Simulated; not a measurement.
The elements of this relaxed trial crystal are hidden behind letters.

```
lattice vectors (Å)
   4.2115    0.0000    0.0000
  -2.1057    3.6473    0.0000
   0.0000    0.0000   20.5673
fractional positions
X 0.3333 0.6667 0.0012
X 0.3333 0.6667 0.3323
X 0.6667 0.3333 0.1668
X 0.6667 0.3333 0.4977
Z 0.3333 0.6667 0.6656
Z 0.6667 0.3333 0.8346
Q 0.3333 0.6667 0.1264
Q 0.3333 0.6667 0.4575
Q 0.3333 0.6667 0.7919
Q 0.6667 0.3333 0.2919
Q 0.6667 0.3333 0.6231
Q 0.6667 0.3333 0.9610
```

Computed with DFT PBE, scalar-relativistic, plane waves, PAW. Plane waves to 420 eV, a 12×12×2 mesh through Γ for the 12-atom cell and 0.02 eV Gaussian smearing; no spin polarisation.

| Quantity | Value |
| --- | --- |
| Space group | P3m1 (No. 156) |
| Conventional cell | a = 4.211 Å, c = 20.567 Å |
| Volume per atom | 26.33 Å³ |
| Density | 5.48 g/cm³ |
| Energy over the elements | −0.489 eV/atom |
| Gap on the 12×12×2 mesh of the 12-atom cell | 0.32 eV |

Energies are uncorrected and count from the elements' standard states at the same level.

**Question.** X is a d-block element of period 5, Z is a d-block element of period 6 and Q is a p-block element of period 3. Which elements are they?

**Answer.** X = Cd, Z = Hg, Q = S, so the formula is Cd2HgS3. Density times volume gives a mean mass of 5.48 × 26.33/1.6605 = 86.9 u per atom, and this set has 86.9 u. Cd on its first site is surrounded by 4 S at 2.57–2.58 Å; around Hg on its first site lie 4 S at 2.58–2.60 Å; S on its first site has 4 Cd at 2.57–2.58 Å; 9 more sites not described. Other sets within the hints have nearly the same mass, so mass alone doesn't settle it; this one was computed.

These runs have no spin–orbit coupling, which can matter for Hg. Kohn–Sham gaps at this level usually fall short of measured ones. The missing spin–orbit coupling can work the other way here. A structure relaxed within its symmetry needn't be a true minimum.

Wall time of the runs with 12 atoms in the input, where recorded: PBE single point, 27 s; PBE cell relaxation (2 runs), 2.4 to 14 min each. They ran on one thread of Intel Xeon at 2.5 GHz (Skylake/Cascade Lake). Launch command: `dft run input.yaml --threads 1 --pin off --max-ram 2560MiB --backend cpu --events-out ev --progress --plain --runs-dir out`. This isn't a like-for-like benchmark. The hosts were shared, and the program was a development build.
